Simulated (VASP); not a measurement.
# PbSe: energy and pressure at two fixed cells

PbSe, R3m (no. 160), 2 atoms in the cell. PBE; PAW potentials Pb_d, Se (PBE set).

The cell is changed on purpose: last atom moved by 0.05 Å along a1+a2+a3.

Second cell: the displaced cell, volume scaled by 1.03.

## Input

INCAR:
```
SYSTEM = PbSe
PREC = Accurate
ENCUT = 800
EDIFF = 1E-8
ISMEAR = 0
SIGMA = 0.02
LREAL = .False.
LASPH = .True.
GGA_COMPAT = .False.
ALGO = Normal
NELM = 150
ISIF = 2
LWAVE = .False.
LCHARG = .False.
GGA = PE
NBANDS = 17
KPAR = 2
ADDGRID = .True.
```

KPOINTS:
```
Automatic mesh
0
Gamma
  10 10 10
  0 0 0
```

POSCAR.step1:
```
PbSe
1.0
    0.0000000000      3.0909554363      3.0909554363
    3.0909554363      0.0000000000      3.0909554363
    3.0909554363      3.0909554363      0.0000000000
Pb Se
1 1
Direct
    0.0000000000      0.0000000000      0.0000000000
    0.5047159100      0.5047159100      0.5047159100
```

POSCAR.step2:
```
PbSe
1.0
    0.0000000000      3.0606500000      3.0606500000
    3.0606500000      0.0000000000      3.0606500000
    3.0606500000      3.0606500000      0.0000000000
Pb Se
1 1
Direct
    0.0000000000      0.0000000000      0.0000000000
    0.5047159100      0.5047159100      0.5047159100
```

Commands (each step's output is kept before the next begins):
```
cat potpaw_PBE.64/Pb_d/POTCAR potpaw_PBE.64/Se/POTCAR > POTCAR
cp POSCAR.step1 POSCAR
mpirun -np 2 vasp_std > vasp.out
rm WAVECAR CHG
cp POSCAR.step2 POSCAR
mpirun -np 2 vasp_std > vasp.out
```

## Result

- Energy of the cell in POSCAR.step1 less that of the cell in POSCAR.step2 (eV/atom): -0.0090
- Pressure on the cell in POSCAR.step2 (GPa): 2.5
- Gap of the cell in POSCAR.step2 on the mesh (eV): 0.31

POSCAR.step1 is the displaced cell, volume scaled by 1.03; POSCAR.step2 is the given cell with its last atom moved by 0.05 A along a1+a2+a3, and the other values belong to it.

Limits: Spin-orbit coupling is left out, and with elements this heavy it changes the gap; one atom is displaced by 0.05 Å on purpose; pressure, forces and gap belong to that cell (POSCAR.step2), and the energy difference is that of POSCAR.step1 less this one; the gap is that of the mesh's own k points, so odd and even meshes can disagree.

VASP 6.6.1 took 140 s on 2 cores (Intel Xeon 6975P-C (Granite Rapids)), a shared host.
